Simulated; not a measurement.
# Structure optimisation: tantalum, A15

Theory: DFT, r2SCAN, plane waves (500 eV) with PAW, scalar-relativistic. (PAW data from PBE, frozen cores regenerated.)

k-point mesh 5×5×5, Fermi-Dirac smearing 0.1 eV, no spin polarisation. Cell and atoms relax.

Starting structure:

```
Ta
1.0
     5.24763    0.00000    0.00000
     0.00000    5.24763    0.00000
     0.00000    0.00000    5.24763
Ta
8
Direct
  0.00000 0.00000 0.00000
  0.50000 0.50000 0.50000
  0.25000 0.00000 0.50000
  0.75000 0.00000 0.50000
  0.50000 0.25000 0.00000
  0.50000 0.75000 0.00000
  0.00000 0.50000 0.25000
  0.00000 0.50000 0.75000
```

Task: The pressure at the start is 4.8 GPa. By how much does the volume change?

Result: From 18.06 to 18.47 Å³ per atom, 2.3 %. The final cell has a = 5.287 Å.

Task: How much energy does the relaxation gain?

Result: 6.0 meV per atom.

Cost: the r2SCAN relaxation behind this (8 atoms in its input) took 54 s (wall time) on 2 threads (processor not recorded). The program was a development build.
